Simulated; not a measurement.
An input (plane waves, PAW) for PbO that has something wrong with it:

```yaml
crystal:
  lattice:
    - [3.9875573859, 0.0, 0.0]
    - [0.0, 3.9875573859, 0.0]
    - [0.0, 0.0, 5.3455961269]
  atoms:
    - { symbol: Pb, position: [0.5, 0.0, 0.2222475185] }
    - { symbol: Pb, position: [0.0, 0.5, 0.7777524815] }
    - { symbol: O, position: [0.0, 0.0, 0.0] }
    - { symbol: O, position: [0.5, 0.5, 0.0] }
basis:
  ecutwfc: "400 K"
  ecutrho_ratio: 4
kpoints:
  mp_grid: { grid: [6, 6, 4] }
hamiltonian:
  xc: r2scan
scf:
  occupations: { method: gaussian, width: 0.05 }
  max_iter: 80
output:
  forces: true
  stress: true
```

Launched as:
```sh
dft run input.yaml --threads 4 --pin off --max-ram 7168MiB --backend cpu --events-out ev --progress --plain --runs-dir out
```

Problem. What is wrong with it?

Solution. A cutoff in the wrong unit. Against the sound input: basis.ecutwfc: 500 → "400 K" (the cap on iterations is only a precaution).

What the program printed:

```
Error: inconsistent input (basis.ecutwfc, kpoints): the smallest per-k basis holds n_pw = 0 plane waves (k-point 1, counted from 0 among those solved) but the deck needs at least 21 band(s) per channel, and no run solves more bands than the smallest per-k basis has plane waves; raise basis.ecutwfc until the smallest per-k basis, which caps the automatic band count, holds at least 21 plane waves
```

The input was refused before any iteration. Cost: 0.13 s on 4 threads of Arm Neoverse V2 (shared host), peak memory 0.083 GiB. The run before the change (r²SCAN, 500 eV, 6×6×4 mesh) gave:

| run | P (GPa) | gap on the mesh (eV) | cell moment (μB) | largest force component (eV/Å) |
| --- | --- | --- | --- | --- |
| sound | 0.0 | 1.85 | – | 0.000 |

The Crystallography Open Database holds a cell of this formula and space group, from which this one stands far in volume, proportions or bonds. The database's entry of this formula in the relaxed cell's space group, P4/nmm, has axes of 3.967 × 3.967 × 4.992 Å and 19.64 Å³/atom (1985), the relaxed one 3.988 × 3.988 × 5.346 Å and 21.25.

Of that run: Semilocal functionals underestimate band gaps, commonly by a third or more. The structure is layered, and this functional has no dispersion term, so the layers' spacing is poorly fixed, often too long, and so is what hangs on it.
